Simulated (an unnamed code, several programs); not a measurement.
Zincblende LaBi, relaxed with PBE in the unnamed code (plane waves, PAW): the symmetry is F-43m (No. 216, cubic); a = 7.408 Å in the conventional setting, 50.82 Å³ an atom. La has 4 Bi at 3.21 Å; Bi has 4 La at 3.21 Å. The cell was then scaled with its shape and fractional coordinates held. Computed, not measured; no magnetism was allowed, and whether the structure is a known phase isn't checked.

```tsv
V (Å³/atom)	E (meV/atom)
47.769	18.52
50.818	0.00
52.342	4.04
53.867	15.27
```

(1) Pass a cubic E = c₀ + c₁u + c₂u² + c₃u³, with u = V − 51.199 Å³, through these points.

(2) Where is the minimum, and what bulk modulus follows?

(3) Predict the energy and the pressure at the withheld volume, 49.293 Å³.

Results:

(1) c₀ = 0.27, c₁ = +1.378, c₂ = 1.749, c₃ = -0.0594 (meV and Å³).

(2) dE/du = 0 at u = -0.386, so V₀ = 50.81 Å³. B = V₀ d²E/dV² = 50.81 × (2c₂ + 6c₃u) = 50.81 × 3.637 = 185 meV/Å³, and 1 meV/Å³ is 0.16022 GPa: 30 GPa. A third-order Birch-Murnaghan fit to all five points gives 50.81 Å³ and 29 GPa.

(3) With u = -1.906: E ≈ 4.41 meV and P = −dE/dV ≈ +0.95 GPa. The run gives 4.37 meV and, from its stress, +0.95 GPa.

Run times: 5 of the runs behind this (PBE single point; inputs of 2 atoms) took 1.5 to 1.7 s of wall time each (median 1.6 s), on 2 threads of Arm Neoverse V1. The hosts were shared, so the times are rough. The unnamed code was a development build.
